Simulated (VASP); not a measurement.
# RhO2: changing spin-orbit coupling

The cell as given:

```cif
data_structure
_symmetry_space_group_name_H-M 'P 1'
_symmetry_Int_Tables_number 1
_cell_length_a 3.3895
_cell_length_b 3.3895
_cell_length_c 3.3895
_cell_angle_alpha 60.000
_cell_angle_beta 60.000
_cell_angle_gamma 60.000
_cell_volume 27.54
loop_
_atom_site_label
_atom_site_type_symbol
_atom_site_fract_x
_atom_site_fract_y
_atom_site_fract_z
_atom_site_occupancy
Rh1 Rh 0.00000 0.00000 0.00000 1
O1 O 0.25000 0.25000 0.25000 1
O2 O 0.75000 0.75000 0.75000 1
```

The cell comes from a database or a generator and needn't be the stable form of this composition.

Kept alike: task relaxation of cell and atoms; functional PBE; k mesh 7 × 7 × 7; occupations fermi-dirac, width 0.05 eV. Program: VASP, PBE PAW files O, Rh_pv, 600 eV. The mesh is that of the run's cell of 3 atoms.

| spin-orbit coupling | volume (Å³/atom) |
| --- | --- |
| off | 9.865 |
| on | 9.875 |

The relaxations keep at least the cell's symmetry (Fm-3m). Relaxations stop with a little pressure left, so the last digits of a volume or edge aren't settled.

Question: What does spin-orbit coupling change here?

Answer: The volume runs from 9.865 (off) to 9.875 Å³/atom (on).

Wall-clock times with 3 atoms in the input: PBE cell relaxation, 20 s; PBE cell relaxation with spin-orbit coupling, 1.8 min. They ran on one MPI rank of Intel Xeon 6975P-C (Granite Rapids). Launch command of the longer: `mpirun -np 1 vasp_ncl > vasp.out`. This isn't a like-for-like benchmark. The hosts were shared with other jobs.
